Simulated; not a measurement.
# Zn2CdSe3 (Cmc2_1) at 2 levels of theory

One geometry, relaxed with PBE; plane waves with PAW potentials, scalar-relativistic. No spin polarisation. Gaps are the least over mesh and band path; pressure is positive in compression.

```cif
data_structure
_symmetry_space_group_name_H-M 'P 1'
_symmetry_Int_Tables_number 1
_cell_length_a 7.2004
_cell_length_b 7.2004
_cell_length_c 6.7996
_cell_angle_alpha 90.000
_cell_angle_beta 90.000
_cell_angle_gamma 60.032
_cell_volume 305.40
loop_
_atom_site_label
_atom_site_type_symbol
_atom_site_fract_x
_atom_site_fract_y
_atom_site_fract_z
_atom_site_occupancy
Zn1 Zn 0.16690 0.49403 0.00014 1
Zn2 Zn 0.50597 0.83310 0.00014 1
Zn3 Zn 0.49403 0.16690 0.50014 1
Zn4 Zn 0.83310 0.50597 0.50014 1
Cd1 Cd 0.82750 0.17250 0.00054 1
Cd2 Cd 0.17250 0.82750 0.50054 1
Se1 Se 0.83376 0.51926 0.13369 1
Se2 Se 0.18576 0.81424 0.10681 1
Se3 Se 0.48074 0.16624 0.13369 1
Se4 Se 0.51926 0.83376 0.63369 1
Se5 Se 0.16624 0.48074 0.63369 1
Se6 Se 0.81424 0.18576 0.60681 1
```

| level | cutoff (eV) | k mesh | gap (eV) | pressure (GPa) |
| --- | --- | --- | --- | --- |
| PBE | 420 | 6×6×4 | 0.92 | 0.0 |

What comes out on the same cell with PBEsol?

| level | cutoff (eV) | k mesh | gap (eV) | pressure (GPa) |
| --- | --- | --- | --- | --- |
| PBEsol | 420 | 6×6×4 | 0.80 | -2.9 |

The structure comes from a proposed guess; another structure or a mixture of phases may lie lower.

Wall time of the runs with 12 atoms in the input, where recorded: PBE cell relaxation (2 runs), 2 to 14 min each; PBE single point, 21 min; PBEsol single point, 21 min. They ran on one thread of Intel Xeon at 2.5 GHz (Skylake/Cascade Lake). This isn't a like-for-like benchmark. The hosts were shared, so the times are rough. The program was a development build.
